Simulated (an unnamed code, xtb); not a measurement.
Ligand exchange: CHF3 + BH2F → CH2F2 + BHF2

Species: CHF3 (trifluoromethane) `FC(F)F`, singlet; BH2F `BF`, singlet; CH2F2 (difluoromethane) `FCF`, singlet; BHF2 `FBF`, singlet. The partners trade F for H: C–F and B–H bonds give way to C–H and B–F.

Shapes, held fixed at every level: PBE0-D4/def2-TZVP. Programs: unnamed code, xtb 6.7.1. The zero-point and thermal change to 298 K, harmonic and unscaled (PBE0-D4/def2-TZVP), is +7.2 kJ/mol.

```json
{"level": "GFN0-xTB", "kind": "semi-empirical", "ΔH(298 K) (kJ/mol)": "-122.5", "less CCSD(T)/CBS estimate": "+58.0", "core time (sum over the molecules)": "–"}
{"level": "PBE-D4/def2-TZVPP", "kind": "GGA", "ΔH(298 K) (kJ/mol)": "-172.2", "less CCSD(T)/CBS estimate": "+8.3", "core time (sum over the molecules)": "8.5 s"}
{"level": "r2SCAN-D4/def2-TZVPP", "kind": "meta-GGA", "ΔH(298 K) (kJ/mol)": "-174.3", "less CCSD(T)/CBS estimate": "+6.2", "core time (sum over the molecules)": "14 s"}
{"level": "B3LYP-D4/def2-TZVPP", "kind": "global hybrid", "ΔH(298 K) (kJ/mol)": "-178.5", "less CCSD(T)/CBS estimate": "+2.0", "core time (sum over the molecules)": "10 s"}
{"level": "BHLYP-D4/def2-TZVPP", "kind": "global hybrid", "ΔH(298 K) (kJ/mol)": "-179.0", "less CCSD(T)/CBS estimate": "+1.5", "core time (sum over the molecules)": "7.9 s"}
{"level": "B2PLYP/def2-TZVPP", "kind": "double hybrid", "ΔH(298 K) (kJ/mol)": "-180.0", "less CCSD(T)/CBS estimate": "+0.5", "core time (sum over the molecules)": "14 s"}
{"level": "MP2/def2-TZVPP", "kind": "perturbation theory", "ΔH(298 K) (kJ/mol)": "-182.2", "less CCSD(T)/CBS estimate": "-1.7", "core time (sum over the molecules)": "–"}
{"level": "CCSD/def2-TZVPP", "kind": "coupled cluster or CI", "ΔH(298 K) (kJ/mol)": "-177.9", "less CCSD(T)/CBS estimate": "+2.6", "core time (sum over the molecules)": "–"}
{"level": "CCSD(T)/CBS estimate", "kind": "coupled cluster or CI", "ΔH(298 K) (kJ/mol)": "-180.5", "less CCSD(T)/CBS estimate": "0.0", "core time (sum over the molecules)": "3.4 min"}
```

The highest level, CCSD(T)/CBS estimate, gives ΔH(298 K) = -180.5 kJ/mol; the levels span -182.2 to -122.5. GFN0-xTB strays far from the other rows. The column of differences is taken from that level and isn't an error. No measured value is set beside it here. The CBS estimate extrapolates MP2 from def2-TZVPP and def2-QZVPP and adds CCSD(T) − MP2 in the triple-zeta set, cores frozen. Core time is wall time times threads, on shared x86 and Arm servers, and rough.

Timing, on various AMD EPYC, Arm Neoverse and Intel Xeon processors (where recorded): PBE-D4/def2-TZVPP single point in the unnamed code (4 runs, 4 to 5 atoms), 0.4 to 0.75 s each on 2 to 4 threads; r2SCAN-D4/def2-TZVPP single point in the unnamed code (4 runs, 4 to 5 atoms), 0.7 to 1.6 s each on 2 to 4 threads; PBE0-D4/def2-TZVP vibrational analysis in the unnamed code (4 runs, 4 to 5 atoms), 2.1 to 14 s each on 2 to 4 threads. Each time covers all that its run computed. Some hosts were shared, and the unnamed code was a development build.
